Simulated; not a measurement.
KI (wurtzite) (no longer in that coordination), relaxed with r2SCAN, was run in a PAW code under altered settings. All numbers are computed, without spin polarisation but where a row says otherwise.

```
CELL_PARAMETERS angstrom
6.03945 0.00000 0.00000
-3.01973 5.23032 0.00000
0.00000 0.00000 7.03912
ATOMIC_POSITIONS crystal
K 0.33333 0.66667 0.93750
K 0.66667 0.33333 0.43750
I 0.33333 0.66667 0.43750
I 0.66667 0.33333 0.93750
```

The base run's other keys:
```yaml
kpoints:
  mp_grid: { grid: [6, 6, 4] }
hamiltonian:
  xc: pbe
scf:
  occupations: { method: fixed }
  n_extra_bands: 5
```

It takes 7 iterations with 4373 plane waves at 420 eV and 21 k points, and leaves a mean stress of +0.25 GPa. The gap over this mesh is 3.789 eV. It ran on 4 threads of Arm Neoverse N1 (shared host).

Outcomes, with energy and stress as changes against the base:

| setting | outcome | ΔF (meV/atom) | Δ mean stress (GPa) | gap on the mesh (eV) | iterations | wall time |
| --- | --- | --- | --- | --- | --- | --- |
| scf.occupations: methfessel_paxton 0.5 | converged | 0.0 | 0.00 | 3.789 | 7 | 4.5 s |
| scf.occupations: methfessel_paxton 0.2 | converged | 0.0 | 0.00 | 3.789 | 7 | 4.4 s |
| scf.occupations: cold 0.2 | converged | 0.0 | 0.00 | 3.789 | 7 | 4.5 s |
| scf.occupations: cold 0.5 | converged | 0.0 | 0.00 | 3.789 | 7 | 4.7 s |
| basis.ecutwfc: 600 | converged | -0.5 | 0.00 | 3.789 | 8 | 8.9 s |
| basis.ecutrho_ratio: 12 | converged | 0.0 | 0.00 | 3.789 | 7 | 5.4 s |
| scf.mixing.beta: 1.0 | converged | 0.0 | 0.00 | 3.789 | 6 | 4 s |
| hamiltonian.xc: lda | converged | – | -1.28 | 3.487 | 7 | 4.3 s |
| basis.ecutrho_ratio: 8 | converged | 0.0 | 0.00 | 3.789 | 7 | 5 s |
| hamiltonian.xc: pbesol | converged | – | -0.54 | 3.762 | 6 | 4.4 s |
| kpoints.mp_grid.grid: [3, 3, 3] | converged | +0.1 | 0.00 | 3.789 | 7 | 1.9 s |
| scf.convergence.dr2_threshold: 1e-12 | converged | 0.0 | 0.00 | 3.789 | 11 | 6.2 s |
| scf.mixing.beta: -0.3 | refused | – | – | – | – | 0.04 s |

A dash marks a value that wasn't obtained or can't be compared. Stress is positive in compression. The base took 5.8 s.

- hamiltonian.xc: lda. The mean stress moves by -1.28 GPa and the gap on the mesh by -0.302 eV (to 3.487). It's another functional on the same cell, so totals aren't comparable.
- hamiltonian.xc: pbesol. The mean stress moves by -0.54 GPa and the gap on the mesh by -0.028 eV (to 3.762). It's another functional on the same cell, so totals aren't comparable.
- scf.mixing.beta: -0.3. The input is refused before any iteration. Error: invalid value for `scf.mixing.beta`: must be finite and in (0, 1]; got -0.3

Within 1 meV an atom, 0.1 GPa and 0.005 eV of the base stay: scf.occupations: methfessel_paxton 0.5; scf.occupations: methfessel_paxton 0.2; scf.occupations: cold 0.2; scf.occupations: cold 0.5; basis.ecutwfc: 600; basis.ecutrho_ratio: 12; scf.mixing.beta: 1.0; basis.ecutrho_ratio: 8; kpoints.mp_grid.grid: [3, 3, 3]; scf.convergence.dr2_threshold: 1e-12.

No spin-orbit coupling is included; it can move band edges with weight on the heavy atoms by tenths of an eV.
